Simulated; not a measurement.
CdTe built on the wurtzite prototype, relaxed with r2SCAN in a plane-wave code: space group P6_3mc (No. 186), hexagonal; conventional cell a = 4.634 Å, c = 7.596 Å, 35.32 Å³ an atom. Cd has 4 Te at 2.84 Å; Te has 4 Cd at 2.84 Å. It was then strained (epitaxial in the xy plane), atoms relaxed again within the symmetry left. Unstrained, HSE06 gives 1.548 eV (Γ, 6×6×2 mesh), and the band edges keep their places in every row. The normal direction was relaxed to zero stress. Stress is positive in compression. (Calculated; spin-unpolarised; the phase may be known or hypothetical.)

Axes as in this cell:
```yaml
crystal:
  lattice:
    - [4.63411, 0.00000, 0.00000]
    - [-2.31705, 4.01326, 0.00000]
    - [0.00000, 0.00000, 7.59631]
  atoms:
    - { symbol: Cd, position: [0.33333, 0.66667, 0.00027] }
    - { symbol: Cd, position: [0.66667, 0.33333, 0.50027] }
    - { symbol: Te, position: [0.33333, 0.66667, 0.37473] }
    - { symbol: Te, position: [0.66667, 0.33333, 0.87473] }
```

```csv
strain (%),ε,"ΔE_g, HSE06 (eV)","Δσ_xx, r2SCAN (GPa)"
-4.0,-0.0400,-0.111,+3.10
+0.5,+0.0050,0.000,-0.34
+4.0,+0.0400,-0.259,-2.57
```

Q: Fit ΔE_g = a x + b x² to these rows by least squares, with x = ε.

A: The normal equations take Σx² = 3.225e-03, Σx³ = 1.250e-07, Σx⁴ = 5.121e-06, ΣxΔE = -5.920e-03 and Σx²ΔE = -5.920e-04, and give a = -1.83 eV, b = -115.6 eV; the largest residual is 0.012 eV.

Q: Fit the change of σ_xx in the same way.

A: Δσ_xx = -70.9 x + (166) x² GPa. The slope, 71 GPa, is the biaxial modulus of the film.

Q: Predict the withheld row at +1.5 % (x = +0.0150).

A: ΔE_g ≈ -1.83 × (+0.0150) + (-115.6) × (+0.0150)² = -0.053 eV, and Δσ_xx ≈ -1.03 GPa. The runs give -0.065 eV and -1.02 GPa, off by -0.012 eV and +0.01 GPa.

No spin-orbit coupling is included; it can move band edges with weight on the heavy atoms by tenths of an eV.

Wall times with 4 atoms in the input: r2SCAN single point (5 runs), 6.6 to 27 s each; HSE06 single point (5 runs), 76 s to 6.1 min each. They ran on 2 to 4 threads of Arm Neoverse N1 or Arm Neoverse V2 (where recorded). Launch command of the longest: `dft run input.yaml --threads 2 --pin off --max-ram 2211MiB --backend cpu --events-out ev --progress --plain --runs-dir out`. Each time covers all that its run computed. Some hosts were shared with other jobs. The program was a development build.
